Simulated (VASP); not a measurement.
Write the native input for VASP 6.6.1 that does the following.

```
Task                   : single point
Functional             : PBE
Potentials or basis    : VASP PAW PBE potentials, release 64 (Ti_sv, Se)
Cutoff                 : 520 eV
k mesh                 : 6 × 6 × 6
Occupations            : gaussian, width 0.05 eV
Spin                   : collinear spin, ferromagnetic start
Starting moments       : [1.0, 0.0] μB
Further INCAR settings : ALGO = Normal; EDIFF = 1e-06; NBANDS = 20
```

The structure of TiSe lies in POSCAR:

```
TiSe
1.0
    3.4034008100      0.0000000000      0.0000000000
    0.0000000000      3.4034008100      0.0000000000
    0.0000000000      0.0000000000      3.4034008100
Ti Se
1 1
Direct
    0.0000000000      0.0000000000      0.0000000000
    0.5000000000      0.5000000000      0.5000000000
```

The cell comes from a database or a generator and needn't be the stable form of this composition.

The input as run:

INCAR

```
ALGO = Normal ; EDIFF = 1E-6
ENCUT = 520 ; GGA = PE
ISIF = 2 ; ISMEAR = 0
ISPIN = 2 ; LASPH = True
LCHARG = False ; LMAXMIX = 4
LORBIT = 11 ; LREAL = False
LWAVE = False ; MAGMOM = 1 0
NBANDS = 20 ; NELM = 80
PREC = Accurate ; SIGMA = 0.05
```

KPOINTS

```
k-points
0
Gamma
  6 6 6
```

Potentials or basis: VASP PAW PBE potentials, release 64 (Ti_sv, Se).

The run is started by

```console
$ cat potpaw_PBE.64/Ti_sv/POTCAR potpaw_PBE.64/Se/POTCAR > POTCAR
$ mpirun -np 1 vasp_std > vasp.out
```

Results of the run:

| Property | Result |
| --- | --- |
| Pressure | -14.0 GPa |
| Band gap on the k mesh | none (metal or under the smearing width) |
| Net moment | 0.00 μB per cell |
| Valence electrons inside the program's atomic spheres | Ti 10.03; Se 3.81 |

Run time: 21 s on 1 thread of AMD EPYC 9R45 96-Core Processor (Zen 5), with other jobs on the host, peak memory 0.15 GiB.
